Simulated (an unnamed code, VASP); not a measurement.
# Two plane-wave programs on HC18N

```
C N H
1.0
     7.39800    0.00000    0.00000
    -3.69900    6.40686    0.00000
     0.00000    0.00000   12.00000
C N H
18 1 1
Direct
  0.99684 0.00642 0.07470
  0.21904 0.11832 0.07497
  0.99777 0.33693 0.07630
  0.21893 0.45057 0.06922
  0.99162 0.67488 0.08199
  0.21824 0.78502 0.10064
  0.33239 0.01181 0.07993
  0.54966 0.11443 0.08270
  0.33097 0.34138 0.07022
  0.54929 0.45341 0.07739
  0.33074 0.66996 0.07544
  0.54905 0.78199 0.07377
  0.66080 0.00569 0.07887
  0.88525 0.11693 0.07650
  0.65676 0.33832 0.10478
  0.89116 0.45239 0.10031
  0.66009 0.67146 0.07247
  0.88411 0.78301 0.07518
  0.78151 0.39972 0.20571
  0.22170 0.78367 0.19392
```

Alike in both runs: functional r2SCAN; k mesh 2 × 2 × 1; occupations fermi-dirac, width 0.05 eV; no spin polarisation.

The unnamed code relaxed the structure, and its values are those at the end. VASP's run is a single point on that final structure, the one shown.

|  | VASP | unnamed code |
| --- | --- | --- |
| version | VASP 6.6.1 | unnamed code |
| potentials or method | VASP PAW PBE potentials, release 64 (C, N, H) | scalar-relativistic, plane waves, PAW |
| plane-wave cutoff (eV) | 520 | 500 |
| valence electrons in the cell | 78 | 78 |

```tsv
	VASP	unnamed code	unnamed code less VASP
rms of the force components (eV/Å)	0.038	0.005	-0.0320
```

With one functional, cell and mesh, what is left measures potentials, basis and numerics.

Caveats: the k mesh is coarse (spacing up to 0.49 Å⁻¹), so the values aren't converged; the PAW data sets were made with another functional, which shifts forces and pressure a little (VASP). r2SCAN opens gaps a little over a GGA but as a rule still falls short of measured ones.

Time and hardware:

|  | unnamed code | VASP |
| --- | --- | --- |
| wall time | 7.0 min | not given |
| run on | 2 threads | 1 core |
| processor | Arm Neoverse V1 | Intel Xeon 6975P-C (Granite Rapids) |
| launch command | `dft run input.yaml --threads 2 --pin off --max-ram 5120MiB --backend cpu --events-out ev --progress --plain --runs-dir out` | `mpirun -np 1 vasp_std > vasp.out` |

Each time is that of a single run on a shared host, so it is rough. The unnamed code's time covers its whole relaxation, of 16 steps. The unnamed code was a development build. These times show the scale of the cost.
